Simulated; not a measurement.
**Two states of SiN2F5**

```
N Si F
1.0
     2.81248    5.08949   -0.07670
    -2.99972    5.19759   -0.02498
    -0.04289   -0.04868    4.73320
N Si F
2 1 5
Cartesian
  -0.1275 3.3637 1.4185
  -0.2497 6.8210 2.8713
  -3.0074 5.2036 4.6027
  -1.7374 4.7387 3.6419
  1.5187 4.3544 3.5832
  1.4106 5.9296 0.9734
  -1.9506 5.9651 0.8965
  -0.2756 8.7420 0.9019
```

The numbers come from plane-wave PAW DFT: r2SCAN, 500 eV, 4×4×4 (shifted by 0.5, 0.5, 0.5 steps) k points, fermi-dirac occupations (width 0.1 eV). Nothing was relaxed. The cell carries a charge of +1 e on a uniform background.

State A: no moments (collinear spin). State B: N1 down, N2 up, F6 up, F8 up (collinear spin).

Which state is lower, and how do they differ?

State B is lower by 715.4 meV an atom at zero smearing; in free energy at this smearing B lies -687.8 meV an atom from A.

```
state  free energy (meV/atom)  largest moment in a small sphere (μB)  net moment (μB/cell)  gap on mesh (eV)  pressure (GPa)  largest force (eV/Å)
    A                   687.8                                   0.00                  0.00             metal             n/a                  5.63
    B                     0.0                                   2.39                  0.93             metal             n/a                  5.00
```

Origin: a cell with a point defect, so it need not be a known compound. Caveats: the k mesh is coarse if the cell is a metal; atoms or cell far from equilibrium; charged cell with a uniform background; the input typed no starting moments.

Of two timed runs behind this (inputs of 8 atoms), the shorter took 81 s of wall time and the longer 3 min, on one thread (processor not recorded). The program was a development build.
